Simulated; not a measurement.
Level of theory: DFT PBE, scalar-relativistic, plane waves, PAW. Cutoff 420 eV, Γ-centred meshes of about 0.25 Å⁻¹ or finer for metals and 0.3 Å⁻¹ for insulators (2π included), Gaussian smearing. No spin polarisation.

All energies are static (0 K, no zero-point motion).

Compare these two cells of BaPtPbSe3, each relaxed at this level.

A.

```
CELL_PARAMETERS angstrom
4.35956 0.00000 0.00000
-2.17978 3.77549 0.00000
0.00000 0.00000 9.86365
ATOMIC_POSITIONS crystal
Ba 0.33333 0.66667 0.63471
Pt 0.66667 0.33333 0.34573
Pb 0.00000 0.00000 0.02738
Se 0.66667 0.33333 0.84387
Se 0.33333 0.66667 0.21998
Se 0.00000 0.00000 0.42832
```

B.

```
CELL_PARAMETERS angstrom
4.74165 0.00000 0.00000
0.00000 4.74165 0.00000
0.00000 0.00000 7.65273
ATOMIC_POSITIONS crystal
Ba 0.00000 0.00000 0.31122
Pt 0.50000 0.50000 0.86365
Pb 0.00000 0.00000 0.76581
Se 0.50000 0.00000 0.99457
Se 0.00000 0.50000 0.99457
Se 0.50000 0.50000 0.50384
```

Question: Which form is favoured at zero pressure, and by what margin per atom?

Answer: A is lower, by 81 meV/atom. A has space group P3m1 (No. 156), 27.1 Å³/atom and no gap on its mesh; B has space group P4mm (No. 99), 28.7 Å³/atom and no gap. Counting Se atoms around Ba, Pb and Pt (those within 1.25 times the shortest such distance or 1.15 times the sum of covalent radii), A has Ba 6, Pt 6, Pb 6 and B has Ba 8, Pt 5, Pb 4. The denser one is the lower, and pressure would at first widen the difference. Both come from trial cells of a structure search, whose lowest cell (Cm, 31.7 Å³/atom) lies 23 meV/atom below the lower of the two.

These runs have no spin–orbit coupling, which can matter for Pb and Pt. Trial moments fell under 0.15 μB along the way in P3m1 and P4mm; another start might hold them. Cells relaxed within their symmetry can be saddle points. Some types were kept out of the candidates beforehand, so the set may lack a known form.

Wall time of the runs with 6 atoms in the input, where recorded: PBE single point (4 runs), 59 s to 1.7 min each on one thread; PBE cell relaxation (3 runs), 4.8 to 13 min each on 1 to 4 threads. They ran on AMD EPYC 7R43 (Zen 3). Launch command of the longest: `dft run input.yaml --threads 4 --pin off --max-ram 10240MiB --backend cpu --events-out ev --progress --plain --runs-dir out`. The times give a sense of scale, and aren't a controlled comparison. The hosts were shared, and the program was a development build.
